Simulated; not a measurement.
Computed with DFT PBE, scalar-relativistic, plane waves, PAW. Settings: cutoff 420 eV, Γ-centred meshes spaced at most about 0.3 Å⁻¹, and about 0.25 Å⁻¹ or finer for metals (2π included), Gaussian smearing. No spin polarisation.

Temperature and zero-point effects are left out.

Compare these two cells of CsSrCd₃As₃, each relaxed at this level.

A.

```yaml
crystal:
  lattice:
    - [4.58012, 0.00000, 0.00000]
    - [-2.29006, 3.96650, 0.00000]
    - [0.00000, 0.00000, 27.07312]
  atoms:
    - { symbol: Cs, position: [0.00000, 0.00000, 0.65280] }
    - { symbol: Cs, position: [0.00000, 0.00000, 0.34720] }
    - { symbol: Sr, position: [0.00000, 0.00000, 0.86548] }
    - { symbol: Sr, position: [0.00000, 0.00000, 0.13452] }
    - { symbol: Cd, position: [0.33333, 0.66667, 0.77465] }
    - { symbol: Cd, position: [0.66667, 0.33333, 0.22535] }
    - { symbol: Cd, position: [0.66667, 0.33333, 0.96310] }
    - { symbol: Cd, position: [0.33333, 0.66667, 0.03690] }
    - { symbol: Cd, position: [0.66667, 0.33333, 0.46278] }
    - { symbol: Cd, position: [0.33333, 0.66667, 0.53722] }
    - { symbol: As, position: [0.66667, 0.33333, 0.78792] }
    - { symbol: As, position: [0.33333, 0.66667, 0.21208] }
    - { symbol: As, position: [0.33333, 0.66667, 0.93171] }
    - { symbol: As, position: [0.66667, 0.33333, 0.06829] }
    - { symbol: As, position: [0.33333, 0.66667, 0.43253] }
    - { symbol: As, position: [0.66667, 0.33333, 0.56747] }
```

B.

```yaml
crystal:
  lattice:
    - [4.55016, 0.00000, 0.00000]
    - [-2.27508, 3.94056, 0.00000]
    - [0.00000, 0.00000, 13.70107]
  atoms:
    - { symbol: Cs, position: [0.00000, 0.00000, 0.58897] }
    - { symbol: Sr, position: [0.00000, 0.00000, 0.01667] }
    - { symbol: Cd, position: [0.66667, 0.33333, 0.82219] }
    - { symbol: Cd, position: [0.33333, 0.66667, 0.36288] }
    - { symbol: Cd, position: [0.66667, 0.33333, 0.21355] }
    - { symbol: As, position: [0.33333, 0.66667, 0.83372] }
    - { symbol: As, position: [0.66667, 0.33333, 0.41293] }
    - { symbol: As, position: [0.33333, 0.66667, 0.14009] }
```

Question: Which form is favoured at zero pressure, and by what margin per atom?

Answer: B is lower, by 9 meV/atom. A has space group P-3m1 (No. 164), 30.7 Å³/atom and no gap on its mesh; B has space group P3m1 (No. 156), 30.7 Å³/atom and no gap. Counting As atoms around Cd, Cs and Sr (those within 1.25 times the shortest such distance or 1.15 times the sum of covalent radii, 1.27 where that leaves under three; a plus sign parts nearer from farther groups; a slash parts the counts of unlike sites), A has Cs 3, Sr 6, Cd 3/4 and B has Cs 3+3, Sr 3+3, Cd 3/3+1/4. Both come from invented guesses. The lowest form computed isn't among them: it has space group P6_3mc (No. 186), 30.3 Å³/atom and lies 28 meV/atom below the best shown.

For metals, differences of a few meV/atom aren't resolved. Cells relaxed within their symmetry can be saddle points. Some structure types and database cells were kept out of the candidates from the start, so a known form may be missing.
